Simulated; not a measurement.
# Structure optimisation: chromium, A15

Level of theory: DFT, BLYP, plane waves (420 eV) with PAW, scalar-relativistic. (PAW data from PBE, frozen cores regenerated.)

k-point mesh 6×6×6, Fermi-Dirac smearing 0.05 eV, starting moments 1.50 ×8 μB. Cell and atoms relax.

Starting structure:

```xyz
8
Lattice="4.5779 0.0000 0.0000 0.0000 4.5779 0.0000 0.0000 0.0000 4.5779" Properties=species:S:1:pos:R:3 pbc="T T T"
Cr    0.0000    0.0000    0.0000
Cr    2.2890    2.2890    2.2890
Cr    1.1445    0.0000    2.2890
Cr    3.4334    0.0000    2.2890
Cr    2.2890    1.1445    0.0000
Cr    2.2890    3.4334    0.0000
Cr    0.0000    2.2890    1.1445
Cr    0.0000    2.2890    3.4334
```

Task: What cell does the relaxation end in?

Result: Pm-3n with a = 4.591 Å; 12.09 Å³ per atom against 11.99 at the start (0.8 %).

Task: How much energy does the relaxation gain?

Result: 0.6 meV per atom.

Task: Which magnetic state does it end in?

Result: non-magnetic.

The BLYP relaxation behind this (8 atoms in its input) needed 30 s of wall time on 4 threads of Arm Neoverse V1, with a peak memory of 0.62 GiB. The host was shared, and the program was a development build.
